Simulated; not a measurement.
# Is this Si3Ge2Pt structure a true minimum?

The cell was found from a structure generator's guess, not taken from experiment.

Method: DFT PBE, scalar-relativistic, plane waves, PAW. Settings: cutoff 420 eV, Γ-centred mesh 12×12×2 on the computed 12-atom cell, Gaussian smearing of 0.10 eV; no spin polarisation.

The cell below (12 atoms, space group P6_3/mmc (No. 194)) is relaxed within its symmetry.

```
CELL_PARAMETERS angstrom
3.61049 0.00000 0.00000
-1.80524 3.12677 0.00000
0.00000 0.00000 18.52878
ATOMIC_POSITIONS crystal
Si 0.33333 0.66667 0.17542
Si 0.66667 0.33333 0.67542
Si 0.33333 0.66667 0.32458
Si 0.66667 0.33333 0.82458
Si 0.00000 0.00000 0.00000
Si 0.00000 0.00000 0.50000
Ge 0.33333 0.66667 0.58140
Ge 0.66667 0.33333 0.08140
Ge 0.33333 0.66667 0.91860
Ge 0.66667 0.33333 0.41860
Pt 0.00000 0.00000 0.25000
Pt 0.00000 0.00000 0.75000
```

For the test it was strained at random (σ = 1.5 % a component), the atoms were moved at random (σ = 0.05 Å), and all was relaxed again on a coarse 6×6×2 mesh (in the run’s order of axes) with 0.20 eV smearing, with no symmetry imposed.

These runs have no spin–orbit coupling, which can matter for Pt.

Question: Is the structure stable against such a distortion?

Answer: It returns, within 2 meV/atom of the unmoved cell on that mesh and with the same symmetry when read at 0.1 Å. No instability shows in this cell; modes of other wave vectors, which need another repeat, aren't tested.

Wall time of the runs with 12 atoms in the input, where recorded: PBE single point, 6.3 s; PBE cell relaxation (2 runs), 72 s to 2.7 min each. They ran on one thread of Intel Xeon 6975P-C (Granite Rapids). Launch command: `dft run input.yaml --threads 1 --pin off --max-ram 2560MiB --backend cpu --events-out ev --progress --plain --runs-dir out`. Each time covers all that its run computed. The hosts were shared, so the times are rough. The program was a development build.
